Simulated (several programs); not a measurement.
## Many methods on one cell: SnS (rocksalt)

Rocksalt SnS, relaxed with r2SCAN in the unnamed code, was computed with several methods. It is cubic, Fm-3m (No. 225); a = 5.807 Å in the conventional setting, 24.48 Å³ an atom. Sn has 6 S at 2.90 Å; S has 6 Sn at 2.90 Å. Computed, not measured; no magnetism was allowed, and whether the structure is a known phase isn't checked.

```
Sn S
1.0
     0.00000    2.90357    2.90357
     2.90357    0.00000    2.90357
     2.90357    2.90357    0.00000
Sn S
1 1
Direct
  0.00000 0.00000 0.00000
  0.50000 0.50000 0.50000
```

Gaps and times are for a single point on this cell; volume and bulk modulus come from each method's own relaxation or energy curve at fixed shape. Times are rough, from shared hosts (Arm Neoverse V1; NVIDIA H100 80GB HBM3). PM6 (MOPAC), PM7 (MOPAC), GFN1-xTB (tblite), GFN2-xTB (tblite) treat a cluster of cells at its zone centre, which samples few k points: where these miss a band edge, the gap comes out too large for that reason alone. Gaps from k meshes are read at a limited set of points (mesh, symmetry points, PBE's band edges), so each method's own least gap may be somewhat smaller. xTB and the PM methods were fitted mostly to molecules, and can miss a solid's gap by electronvolts. Minimal bases can be far off for gaps. Times of the plane-wave ladder aren't listed, since it ran on unlike processors and cards. GLLB-SC's gap includes the derivative discontinuity. G0W0 is at finite bands, cutoff and mesh. d marks a direct gap, i an indirect one (no mark: not told apart), a dash a value that wasn't computed or didn't pass its checks.

```json
{"method": "light PBE (260 eV and a coarse mesh)", "kind": "light plane-wave", "gap (eV)": "0.04 d", "own volume (Å³/atom)": "–", "bulk modulus (GPa)": "–", "atoms computed": "2", "processor time": "0.67 s"}
{"method": "PBE", "kind": "semilocal", "gap (eV)": "0", "own volume (Å³/atom)": "24.94", "bulk modulus (GPa)": "54", "atoms computed": "2", "processor time": "–"}
{"method": "GFN1-xTB (tblite)", "kind": "tight binding", "gap (eV)": "0.59", "own volume (Å³/atom)": "–", "bulk modulus (GPa)": "–", "atoms computed": "cluster", "processor time": "–"}
{"method": "PBE/single zeta (GPAW)", "kind": "small basis", "gap (eV)": "0", "own volume (Å³/atom)": "–", "bulk modulus (GPa)": "–", "atoms computed": "2", "processor time": "–"}
{"method": "r2SCAN", "kind": "semilocal", "gap (eV)": "0.06 d", "own volume (Å³/atom)": "24.48", "bulk modulus (GPa)": "59", "atoms computed": "2", "processor time": "–"}
{"method": "PBE/SZV (CP2K)", "kind": "small basis", "gap (eV)": "0.18 d", "own volume (Å³/atom)": "24.28", "bulk modulus (GPa)": "79", "atoms computed": "2", "processor time": "–"}
{"method": "GFN2-xTB (tblite)", "kind": "tight binding", "gap (eV)": "2.03", "own volume (Å³/atom)": "–", "bulk modulus (GPa)": "–", "atoms computed": "cluster", "processor time": "–"}
{"method": "GLLB-SC (GPAW)", "kind": "model potential", "gap (eV)": "0.04", "own volume (Å³/atom)": "–", "bulk modulus (GPa)": "–", "atoms computed": "2", "processor time": "–"}
{"method": "PM7 (MOPAC)", "kind": "semi-empirical", "gap (eV)": "4.04", "own volume (Å³/atom)": "–", "bulk modulus (GPa)": "–", "atoms computed": "cluster", "processor time": "–"}
{"method": "PM6 (MOPAC)", "kind": "semi-empirical", "gap (eV)": "4.07", "own volume (Å³/atom)": "–", "bulk modulus (GPa)": "–", "atoms computed": "cluster", "processor time": "–"}
{"method": "PBE/DZVP (CP2K)", "kind": "small basis", "gap (eV)": "0.03 d", "own volume (Å³/atom)": "25.22", "bulk modulus (GPa)": "54", "atoms computed": "2", "processor time": "–"}
{"method": "G0W0@r2SCAN (260 eV screening cutoff)", "kind": "many-body", "gap (eV)": "overlap 0.01", "own volume (Å³/atom)": "–", "bulk modulus (GPa)": "–", "atoms computed": "2", "processor time": "–"}
{"method": "G0W0@PBE (210 eV screening cutoff)", "kind": "many-body", "gap (eV)": "overlap 0.01", "own volume (Å³/atom)": "–", "bulk modulus (GPa)": "–", "atoms computed": "2", "processor time": "–"}
```

Volumes against r2SCAN's: PBE +1.9 %, PBE/SZV (CP2K) -0.8 %, PBE/DZVP (CP2K) +3.0 %.

With PBE the bands overlap or touch, or nearly. Semilocal functionals can close a real gap, so this doesn't show a metal; small gaps of other methods may in turn close between the points read or with spin-orbit coupling, and the solid may be a semimetal.

No spin-orbit coupling is included; it can move band edges with weight on the heavy atoms by tenths of an eV.
